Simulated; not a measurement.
**Cr started on a Si site in chalcopyrite CdSiP2, 64 atoms, charge +1**

Computed with DFT, PBEsol, PAW, plane waves.

Input file:

```yaml
crystal:
  lattice:
    - [11.289455, -0.000062, -0.000028]
    - [-0.000062, 11.289455, -0.000028]
    - [-0.000025, -0.000025, 10.500629]
  atoms:
    - { symbol: Cd, position: [0.998768, 0.997561, 0.003766] }
    - { symbol: Cd, position: [0.003295, 0.502744, 0.000681] }
    - { symbol: Cd, position: [0.499745, 0.001509, 0.003430] }
    - { symbol: Cd, position: [0.502833, 0.497012, 0.997278] }
    - { symbol: Cd, position: [0.998710, 0.251282, 0.249183] }
    - { symbol: Cd, position: [0.002385, 0.749714, 0.249309] }
    - { symbol: Cd, position: [0.500653, 0.249805, 0.246923] }
    - { symbol: Cd, position: [0.497883, 0.749763, 0.253347] }
    - { symbol: Cd, position: [0.248893, 0.000605, 0.751540] }
    - { symbol: Cd, position: [0.253261, 0.501596, 0.748695] }
    - { symbol: Cd, position: [0.750164, 0.998892, 0.751812] }
    - { symbol: Cd, position: [0.749210, 0.501360, 0.748949] }
    - { symbol: Cd, position: [0.249416, 0.250651, 0.497383] }
    - { symbol: Cd, position: [0.248804, 0.751740, 0.502402] }
    - { symbol: Cd, position: [0.753496, 0.251446, 0.498963] }
    - { symbol: Cd, position: [0.754005, 0.750000, 0.500780] }
    - { symbol: Si, position: [0.001814, 0.998450, 0.498777] }
    - { symbol: Si, position: [0.000665, 0.501138, 0.501430] }
    - { symbol: Si, position: [0.504025, 0.997300, 0.499101] }
    - { symbol: Si, position: [0.249825, 0.997936, 0.250490] }
    - { symbol: Si, position: [0.250428, 0.499476, 0.250939] }
    - { symbol: Si, position: [0.750125, 0.997130, 0.250121] }
    - { symbol: Si, position: [0.748888, 0.499119, 0.249963] }
    - { symbol: Si, position: [0.249649, 0.253116, 0.002778] }
    - { symbol: Si, position: [0.248611, 0.749177, 0.995917] }
    - { symbol: Si, position: [0.749705, 0.251752, 0.997657] }
    - { symbol: Si, position: [0.747923, 0.751132, 0.000596] }
    - { symbol: Si, position: [0.002238, 0.249237, 0.753633] }
    - { symbol: Si, position: [0.996593, 0.746520, 0.746979] }
    - { symbol: Si, position: [0.495760, 0.249948, 0.750968] }
    - { symbol: Si, position: [0.503486, 0.750191, 0.751198] }
    - { symbol: Cr, position: [0.499105, 0.497645, 0.499640], spin: 5 }
    - { symbol: P, position: [0.149151, 0.125456, 0.123257] }
    - { symbol: P, position: [0.150171, 0.626803, 0.123388] }
    - { symbol: P, position: [0.644488, 0.123583, 0.125225] }
    - { symbol: P, position: [0.646922, 0.628510, 0.123348] }
    - { symbol: P, position: [0.103563, 0.123158, 0.625330] }
    - { symbol: P, position: [0.100227, 0.627711, 0.622876] }
    - { symbol: P, position: [0.602052, 0.123116, 0.625147] }
    - { symbol: P, position: [0.604072, 0.625960, 0.625079] }
    - { symbol: P, position: [0.353563, 0.370989, 0.127993] }
    - { symbol: P, position: [0.356837, 0.875379, 0.126504] }
    - { symbol: P, position: [0.853806, 0.374455, 0.124527] }
    - { symbol: P, position: [0.851932, 0.878479, 0.126970] }
    - { symbol: P, position: [0.375275, 0.103711, 0.374994] }
    - { symbol: P, position: [0.374105, 0.601726, 0.376603] }
    - { symbol: P, position: [0.874088, 0.102820, 0.371862] }
    - { symbol: P, position: [0.876324, 0.602708, 0.375739] }
    - { symbol: P, position: [0.125010, 0.395529, 0.378794] }
    - { symbol: P, position: [0.123781, 0.896410, 0.371291] }
    - { symbol: P, position: [0.625951, 0.396027, 0.377084] }
    - { symbol: P, position: [0.625532, 0.895184, 0.375143] }
    - { symbol: P, position: [0.124940, 0.355740, 0.871446] }
    - { symbol: P, position: [0.125201, 0.852930, 0.876992] }
    - { symbol: P, position: [0.626207, 0.353765, 0.875614] }
    - { symbol: P, position: [0.627621, 0.854337, 0.875650] }
    - { symbol: P, position: [0.396686, 0.375162, 0.624734] }
    - { symbol: P, position: [0.394510, 0.874200, 0.623770] }
    - { symbol: P, position: [0.894788, 0.376358, 0.623798] }
    - { symbol: P, position: [0.895115, 0.875553, 0.626607] }
    - { symbol: P, position: [0.374590, 0.146256, 0.874979] }
    - { symbol: P, position: [0.374897, 0.648223, 0.877723] }
    - { symbol: P, position: [0.871087, 0.146711, 0.875241] }
    - { symbol: P, position: [0.877904, 0.644705, 0.874502] }
  symmetry: { detect: false }
kpoints:
  mp_grid: { grid: [1, 1, 1], shift: [0.25, 0.25, 0.25] }
hamiltonian:
  xc: pbesol
total_charge: 1
magnetization:
  spin_polarized: true
scf:
  occupations: { method: fermi_dirac, width: 0.01 }
relax:
  f_tol: 0.03
  max_steps: 80
  escape_saddle: false
  adjacent_minimum: "off"
output:
  forces: true
  eigenvalues: true
  populations: true
  charged_corrections: { epsilon: 10 }
```

Command:

```sh
dft run in.yaml --threads 8 --pin off --max-ram 118750MiB --runs-dir r --events-out ev --progress --plain --backend cuda --devices 0,
```

Output (machine lines and repeated set-up lines are left out; […] marks rows cut from tables):

```
Pseudopotentials: kind: paw
Functional definition: PBEsol
  exchange = pbesol_x
  correlation = pbesol_c
Crystal: 64 atoms, lattice volume = 1338.324 Å³
Basis set: ecut = 420 eV, 26127 PW (Γ), exchange–correlation on 160×160×144 points (8 copies of the dense FFT grid, shifted against one another)
Bands: 343, of which v1, the nominal top of the filled ones, is band 277 counted from 1 (276 counted from 0)
Symmetry: 1 space group operations
k-points: 1
Non-local potential: Cd, projectors of the file, l = 0: 3, l = 1: 2, l = 2: 2, l = 3: 1
Non-local potential: Si, projectors of the file, l = 0: 2, l = 1: 2, l = 2: 2
Non-local potential: Cr, projectors of the file, l = 0: 3, l = 1: 2, l = 2: 3, l = 3: 1
[…]
Initial density: superposition of atomic densities (chi_scale 0.1, normalization cell)
Starting moments: Σ|m| = 5 μB on 1 of 64 sites
Initial wavefunctions: pseudopotential atomic-orbital guess
Functional: x = pbesol(κ = 0.804, μ = 0.12345679012345678), c = pbesol(β = 0.046)
SCF iter   1: F=—  HF=-167326.451277 eV  |F-HF|=—  |Δ(HF+E_count)|=         —  Δρ=3.07e-2 (↑3.07e-2 ↓2.36e-2)  dr2=3.94e1  dr2_m=2.52e0  M=1.002 μB ∫|m|=5.033 μB  β_m=0.30  ethr=3.10e-3  ⟨swp⟩=8.0  Hψ=3052  notcnv=0  defer=16
Mixer restart at iter 1: flushing history
[…]
spin=Collinear: Resta preconditioning applied to the charge; magnetization (m = ρ↑ − ρ↓) channel mixes plain (no charge-response kernel on spin).
SCF iter   2: F=—  HF=-167320.879102 eV  |F-HF|=—  |Δ(HF+E_count)|=    5.57e0  Δρ=1.81e-2 (↑1.81e-2 ↓1.74e-2)  dr2=1.68e1  dr2_m=9.02e-1  M=1.006 μB ∫|m|=5.069 μB  β_m=0.54  ethr=3.10e-3  ⟨swp⟩=3.0  Hψ=1234  notcnv=0  defer=119
[…]
SCF 1 converged in 11 iterations: F = -167317.202408 eV  dr2 = 3.99e-7
[…]
relax step   1: F+E_penalty+E_count = -167317.20240753 eV  Δ(F+E_penalty+E_count) = +0.000e0 eV  max|allowed force component| = 9.248e-1 eV/Å  Δτ_max = 0.0000 Å  (11 SCF iters, dr2 threshold 2.25e-5 eV, accepted)
Initial density: handed on by an earlier stage of this run
Starting moments: Σ|m| = 5 μB on 1 of 64 sites; this step starts from the density that it was given
Initial wavefunctions: those handed on with the density
[…]
spin=Collinear: Resta preconditioning applied to the charge; magnetization (m = ρ↑ − ρ↓) channel mixes plain (no charge-response kernel on spin).
[…]
relax step   2: F+E_penalty+E_count = -167317.75211812 eV  Δ(F+E_penalty+E_count) = -5.497e-1 eV  max|allowed force component| = 4.400e-1 eV/Å  Δτ_max = 0.0757 Å  (9 SCF iters, dr2 threshold 5.34e-5 eV, accepted)
[…]
spin=Collinear: Resta preconditioning applied to the charge; magnetization (m = ρ↑ − ρ↓) channel mixes plain (no charge-response kernel on spin).
[…]
SCF 3 converged in 9 iterations: F = -167317.844978 eV  dr2 = 1.88e-8
  greatest PAW one-centre occupation: 1.000 electrons in one spin orbital (limit 2), on the Cd atom at site 1 (counted from 0), in its partial waves of l = 0
relax step   3: F+E_penalty+E_count = -167317.84497812 eV  Δ(F+E_penalty+E_count) = -9.286e-2 eV  max|allowed force component| = 5.947e-2 eV/Å  Δτ_max = 0.0494 Å  (9 SCF iters, dr2 threshold 1.21e-5 eV, accepted)
[…]
preconditioner: auto → Resta (q_TF=auto, 2.355 Å⁻¹)  ε∞=5.7  [insulator: Δε(μ)=0.337 eV  Ē_g=9.531 eV  σ=0.010 eV  W_gap=1.00  n_scr=286 (ndim 8)  ℏωp=20.7 eV  f_vac=0.000  D(μ)=0.00/eV (n_scr^D=0)  ε∞_Penn≈5.7]
spin=Collinear: Resta preconditioning applied to the charge; magnetization (m = ρ↑ − ρ↓) channel mixes plain (no charge-response kernel on spin).
[…]
SCF iter   8: F=—  HF=-167317.848907 eV  |F-HF|=—  |Δ(HF+E_count)|=   9.28e-9  Δρ=3.45e-7 (↑3.45e-7 ↓1.26e-7)  dr2=4.24e-9  dr2_m=2.27e-10  M=1.000 μB ∫|m|=1.976 μB  β_m=0.93  ethr=2.90e-12  ⟨swp⟩=2.0  Hψ=1207  notcnv=0  defer=118
SCF iter   9: F=-167317.848907 eV  HF=-167317.848907 eV  |F-HF|=1.82e-8  |Δ(HF+E_count)|=   3.38e-9  Δρ=4.90e-7 (↑4.90e-7 ↓3.68e-7)  dr2=1.88e-8  dr2_m=5.68e-11  M=1.000 μB ∫|m|=1.976 μB  ethr=1.00e-12  ⟨swp⟩=9.5  Hψ=3082  notcnv=0
SCF 4 converged in 9 iterations: F = -167317.848907 eV  dr2 = 1.88e-8
relax step   4: F+E_penalty+E_count = -167317.84890729 eV  Δ(F+E_penalty+E_count) = -3.929e-3 eV  max|allowed force component| = 1.561e-2 eV/Å  Δτ_max = 0.0136 Å  (9 SCF iters, accepted)
SCF converged after 9 iterations
Magnetization: 1.0000 μB (277.0000 up, 276.0000 down)
Absolute magnetization: 1.9818 μB (∫|ρ↑−ρ↓|, with the PAW one-centre terms)
Spin contamination: 0.1562 ħ² per cell (⟨S²⟩ above its minimum at these occupations)
Per-site moments (μB) at R_I (Å): [(6.16888668411021e-5, 1.0424095312144614), (-4.815361978416634e-5, 1.0403567216793002), (-0.0001914979548158696, 1.0448256264815876), (0.00011783691542173162, 1.041773475431176), (-2.9593211722336944e-5, 1.0432737380292536), (-0.0010195367402844777, 1.0422766143311348), (-0.000277996457877713, 1.047610381694651), (-0.00152905394632153, 1.0449022360929634), (-0.00
Free energy (F): -167317.848907 eV
Harris-Foulkes:  -167317.848907 eV  (|F-HF|=1.82e-8)
Internal energy: -167317.848907 eV  (E = F + TS)
E sigma→0 (E₀):  -167317.848907 eV
Entropy (-TS):   -0.000000 eV (-0.000 meV/atom)
Fermi energy:    7.762764 eV
--- Per-component energies (eV) ---
  E_band       = -8036.796600
  E_kinetic    = 11272.275669
  E_local      = -73175.955940  (includes V_loc(G=0)·N_el)
  E_nonlocal   = 2120.910522
  E_hartree    = 33614.070199
  E_xc         = -5720.513481
  E_vxc        = -6362.264375  (∫ρ·V_xc dr)
  E_paw        = -90584.081346  (= ΣΔE_a)
  E_vpaw       = -9119.910911  (= ΣTr[D̂ρ^β])
  E_aug_tail   = 0.000730  (compensation charges beyond the density's cutoff)
  E_ewald      = -44852.135098
  E_core_change = 7.579839  (= ΣΔE_core)
  E_smearing   = -0.000000  (= −TS)
  E_closure    = 0.000000  (closes the sum)
  E_deformation_potential = 13.705661  (in the stress; not in F)
  Σ components = -167317.848907   (vs F -167317.848907, Δ=0.00e0)
--- Forces (eV/Å), atoms counted from 1 ---
  atom   1  Cd     0.00084227     0.00163051    -0.00137725
  atom   2  Cd    -0.00110511     0.00455808    -0.00794196
  atom   3  Cd    -0.00343264    -0.00209885    -0.00056704
  atom   4  Cd    -0.00302995    -0.00037932    -0.00777490
  atom   5  Cd     0.00159508    -0.00080083     0.01171275
  atom   6  Cd     0.00275406     0.00369370     0.00783803
  atom   7  Cd     0.00144620     0.01089972     0.01225469
  atom   8  Cd     0.00938085    -0.00644157     0.01382590
  atom   9  Cd    -0.00022622     0.00246233    -0.00458074
  atom  10  Cd     0.00214252    -0.00358598    -0.00475007
  atom  11  Cd     0.00101124    -0.00228828    -0.00319949
  atom  12  Cd    -0.00905528    -0.00405981    -0.00743664
  atom  13  Cd     0.00373654     0.00311681     0.00273374
  atom  14  Cd    -0.00334150    -0.00134281    -0.00063539
  atom  15  Cd    -0.00065482     0.00059767    -0.00488499
  atom  16  Cd     0.00533653    -0.00177346     0.00614762
  atom  17  Si     0.00697469    -0.00594846     0.00056090
  atom  18  Si     0.00051534     0.00050105     0.00110432
  atom  19  Si     0.00105453    -0.00653103    -0.00208221
  atom  20  Si    -0.00301802    -0.00424778     0.00009972
  atom  21  Si     0.00323836    -0.00103730    -0.00536630
  atom  22  Si    -0.00623359    -0.01560839     0.00080483
  atom  23  Si     0.00035187    -0.00600335    -0.00981789
  atom  24  Si    -0.00009528     0.00483621     0.00354324
  atom  25  Si    -0.00755080    -0.00086153    -0.00691418
  atom  26  Si     0.00123945     0.00587438    -0.00829044
  atom  27  Si    -0.00780097     0.00072772     0.00550887
  atom  28  Si     0.00702501     0.00070340     0.00457172
  atom  29  Si     0.00314741    -0.01108717    -0.00428442
  atom  30  Si    -0.00572858     0.00084088    -0.00146146
  atom  31  Si     0.00746684     0.00107673     0.00570759
  atom  32  Cr     0.00487252    -0.00891144    -0.00878393
  atom  33  P      0.01428839    -0.00263456    -0.00294090
  atom  34  P      0.00461194     0.00460064    -0.00457387
  atom  35  P     -0.00329799    -0.00071922     0.00059383
  atom  36  P      0.01086672     0.00585747    -0.00042956
  atom  37  P     -0.00302743    -0.00053321    -0.00204058
  atom  38  P     -0.00176850     0.00990965    -0.00180749
  atom  39  P      0.00187951    -0.00355683    -0.00062054
  atom  40  P      0.00408724     0.00725367     0.00046801
  atom  41  P     -0.00891677    -0.00419934     0.00566541
  atom  42  P     -0.00098570     0.00332811     0.00557985
  atom  43  P     -0.00834922    -0.00199185     0.00591692
  atom  44  P     -0.00868334     0.00630207     0.00387271
  atom  45  P     -0.00085309     0.00008092     0.00591724
  atom  46  P     -0.01062174     0.00860158    -0.00151658
  atom  47  P     -0.00207962     0.01088502    -0.00079758
  atom  48  P      0.00041507     0.00948501     0.00373778
  atom  49  P      0.00006291    -0.00856715     0.00807861
  atom  50  P      0.00176151    -0.00068652     0.00315971
  atom  51  P      0.00625449    -0.00020736     0.00970506
  atom  52  P      0.00561881     0.00662425     0.00024996
  atom  53  P     -0.00201546     0.00213694    -0.00673620
  atom  54  P      0.00995789    -0.00477216     0.00810728
  atom  55  P      0.00799010     0.00787714     0.00322658
  atom  56  P     -0.00010154    -0.00332371    -0.00706985
  atom  57  P     -0.00470852    -0.00815857     0.00761549
  atom  58  P     -0.01151987     0.00365180    -0.00321354
  atom  59  P     -0.00288567     0.00388440    -0.00417784
  atom  60  P     -0.00344187    -0.00360737    -0.00144158
  atom  61  P      0.00120051    -0.00469662    -0.00728058
  atom  62  P     -0.00598078     0.00211949    -0.00233384
  atom  63  P     -0.00757531    -0.00235176    -0.00547868
  atom  64  P      0.00496748    -0.00109400    -0.00569344
  max |Σ_I F_I| component: 9.71e-6 eV/Å
--- Charged-cell corrections in eV (Makov–Payne, q = +1.000 e, ε = 10.000) ---
  F (periodic)     = -167317.848907  (uncorrected; the corrections below are reported, never added to it)
  E_corr1          = +0.185042  (monopole, q²α_M/2εL)
  F Makov-Payne    = -167317.663865  (F + E_corr1; no measured alignment; for a localised charge, not one spread in a band: unchecked)
--- Band table (eV) ---
  k-point 0 ↑: bands = ["-94.2833", "-94.2652", "-94.2607", "-94.2569", "-94.2526", "-94.2475", "-94.2356", "-94.2193", "-94.2108", "-94.2026", "-94.2005", "-94.1972", "-94.1875", "-94.1862", "-94.1838", "-94.1726", "-64.1600", "-55.3967", "-55.3718", "-55.3683", "-55.3671", "-55.3653", "-55.3619", "-55.3572", "-55.3526", "-55.3512", "-55.3435", "-55.3417", "-55.3377", "-55.3374", "-55.3372", "-55 …
  k-point 0 ↓: bands = ["-94.2857", "-94.2673", "-94.2626", "-94.2581", "-94.2537", "-94.2493", "-94.2368", "-94.2197", "-94.2114", "-94.2031", "-94.2009", "-94.1977", "-94.1875", "-94.1861", "-94.1837", "-94.1726", "-62.8997", "-55.3996", "-55.3736", "-55.3694", "-55.3683", "-55.3677", "-55.3623", "-55.3589", "-55.3544", "-55.3533", "-55.3444", "-55.3437", "-55.3398", "-55.3395", "-55.3391", "-55 …
--- Relaxed structure (4 steps of the walk, 4 accepted, 0 SCFs on fresh bases) ---
  F+E_penalty+E_count = -167317.84890729 eV   max|allowed force component| = 1.561e-2 eV/Å
  atoms:
    - { symbol: Cd, position: [1.0002487229891504, 1.000134857365288, 0.0011333704926515162] }
    - { symbol: Cd, position: [7.873195490947296e-5, 0.5005649741586613, -0.004255198011559959] }
    - { symbol: Cd, position: [0.5005383012091497, -0.0003494437303955424, 0.007249153927434217] }
    - { symbol: Cd, position: [0.5004274200403679, 0.49996154041776675, 1.0013913455807526] }
    - { symbol: Cd, position: [1.0012308132587613, 0.2489771508484767, 0.25136816205974566] }
    - { symbol: Cd, position: [0.000566864312731723, 0.7514137271623816, 0.24955410469733416] }
    - { symbol: Cd, position: [0.5018044859248303, 0.2521380410416647, 0.2548116931596249] }
    - { symbol: Cd, position: [0.5001838673126433, 0.748245833866467, 0.25391821486476696] }
    - { symbol: Cd, position: [0.24925957987271333, 0.00013819703055158828, 0.7520229549440555] }
    - { symbol: Cd, position: [0.2511386058591892, 0.4992688742737141, 0.7497774294592062] }
    - { symbol: Cd, position: [0.7511103896759915, 1.000068930526775, 0.7525777513959483] }
    - { symbol: Cd, position: [0.7482558616869059, 0.5007750575720772, 0.7472920385739767] }
    - { symbol: Cd, position: [0.2494601112160714, 0.2513597614453935, 0.5019434336093589] }
    - { symbol: Cd, position: [0.25049020438241826, 0.7535493003981176, 0.49992733745494333] }
    - { symbol: Cd, position: [0.7477574012540315, 0.24874738956613177, 0.5007733300859499] }
    - { symbol: Cd, position: [0.7539000131371597, 0.7494243472389004, 0.5006390314243281] }
    - { symbol: Si, position: [5.804833163989317e-6, 1.0011055833160163, 0.5001834934446161] }
    - { symbol: Si, position: [0.0011165165729420878, 0.49986522323498495, 0.4980588673038593] }
    - { symbol: Si, position: [0.5001158754270216, 0.9999559239113378, 0.5003061607939661] }
    - { symbol: Si, position: [0.25104576635426135, 1.0008370506771236, 0.24978029321584486] }
    - { symbol: Si, position: [0.24771308389082877, 0.5001780475045023, 0.24657656850198256] }
    - { symbol: Si, position: [0.7501989230714076, 0.9999120199127757, 0.2501555242360647] }
    - { symbol: Si, position: [0.7545061115772089, 0.5009352710253758, 0.24503949217668872] }
    - { symbol: Si, position: [0.25106495922566663, 0.24967242037597387, 0.0008033912318490662] }
    - { symbol: Si, position: [0.25028143664416086, 0.7489768549307202, 0.9988305353985938] }
    - { symbol: Si, position: [0.7515109490223629, 0.25099492587212535, 0.9988992571639137] }
    - { symbol: Si, position: [0.7497328969901159, 0.7510912425238254, -0.001300469275374823] }
    - { symbol: Si, position: [-0.00042800486364273513, 0.25084864963939363, 0.748607599866629] }
    - { symbol: Si, position: [1.001640132798283, 0.7497116800309146, 0.7485543658519883] }
    - { symbol: Si, position: [0.5004555882579993, 0.24595999057296092, 0.7543185129381397] }
    - { symbol: Si, position: [0.4997052960357584, 0.752609219888298, 0.7506638913257976] }
    - { symbol: Cr, position: [0.49736916870922077, 0.4969583402864707, 0.49887125555474265] }
    - { symbol: P, position: [0.14638871153774619, 0.12454598007750758, 0.12498669485074368] }
    - { symbol: P, position: [0.14405681969864137, 0.6246081957267043, 0.12200799696920028] }
    - { symbol: P, position: [0.647269661893372, 0.12769158547803744, 0.12713473443563866] }
    - { symbol: P, position: [0.6460838283148722, 0.6249513782934668, 0.12494401201200854] }
    - { symbol: P, position: [0.10359797787979189, 0.12464489062126553, 0.6255660610124939] }
    - { symbol: P, position: [0.10543931302784408, 0.6237178825274081, 0.6227759881145806] }
    - { symbol: P, position: [0.6035469568990626, 0.12359802173117128, 0.6256390303983062] }
    - { symbol: P, position: [0.5947376820981177, 0.6239255711885066, 0.6184450990103967] }
    - { symbol: P, position: [0.35459235188234894, 0.37431391134223096, 0.12573143663930786] }
    - { symbol: P, position: [0.35401864476460465, 0.8715381861257702, 0.1272448451370118] }
    - { symbol: P, position: [0.857435792451058, 0.3739175494311685, 0.12260879549479843] }
    - { symbol: P, position: [0.8530433821605352, 0.8747084377774322, 0.12413336875901686] }
    - { symbol: P, position: [0.37492444193626084, 0.10438011415062463, 0.3758552895170572] }
    - { symbol: P, position: [0.37233298325837233, 0.5979099480565844, 0.37873261829128424] }
    - { symbol: P, position: [0.8741012500792669, 0.10390184234947998, 0.37485733808363725] }
    - { symbol: P, position: [0.8753130731939022, 0.6035428746134262, 0.3737847466239638] }
    - { symbol: P, position: [0.12572857837801835, 0.395793030307332, 0.37458308332644086] }
    - { symbol: P, position: [0.12430282879873286, 0.8975022745142985, 0.37419722502834524] }
    - { symbol: P, position: [0.6275776675593074, 0.40577248670606103, 0.3763700806098138] }
    - { symbol: P, position: [0.6254622243387704, 0.895130412213503, 0.3768591769358359] }
    - { symbol: P, position: [0.1258223177719316, 0.3534282122809631, 0.8734454675733495] }
    - { symbol: P, position: [0.12405021288894716, 0.8530133746987321, 0.8752972272001639] }
    - { symbol: P, position: [0.6240951678912706, 0.3537508411454044, 0.8745427494087477] }
    - { symbol: P, position: [0.6233098098036518, 0.8554066305927516, 0.8766873824847508] }
    - { symbol: P, position: [0.40250047545438555, 0.37289599204547086, 0.627058252562564] }
    - { symbol: P, position: [0.39565681412262665, 0.8758379601553005, 0.6253556278733773] }
    - { symbol: P, position: [0.8953837759507808, 0.37558466567652016, 0.622885672371265] }
    - { symbol: P, position: [0.8970655978330345, 0.8755018773042545, 0.6264004635448484] }
    - { symbol: P, position: [0.37524477782236687, 0.1426884819529137, 0.8789581866275904] }
    - { symbol: P, position: [0.3759958892499626, 0.6451656044580328, 0.8742757560653818] }
    - { symbol: P, position: [0.8761111769238639, 0.14652621189617843, 0.8752073450885308] }
    - { symbol: P, position: [0.8730809355027682, 0.6466755916767292, 0.8717933545017301] }
--- Löwdin populations: 64 sites ---
  site symbol       q [e]    m [muB]
     0     Cd     18.7622     0.0001
     1     Cd     18.7613     0.0003
[…]
    62      P      5.5939    -0.0018
    63      P      5.5912    -0.0032
  spilling = 0.010777 (of n_electrons = 553.000000)
```

Absolute energies hang on the potentials; compare differences alone.

One k point and one spin start were run, so the state needn't be the lowest, and an added charge can sit in a band of the host.

Time: 13 s of wall time on one NVIDIA GB300 with 8 processor threads, on a host shared with other runs; peak host memory 2.1 GiB.
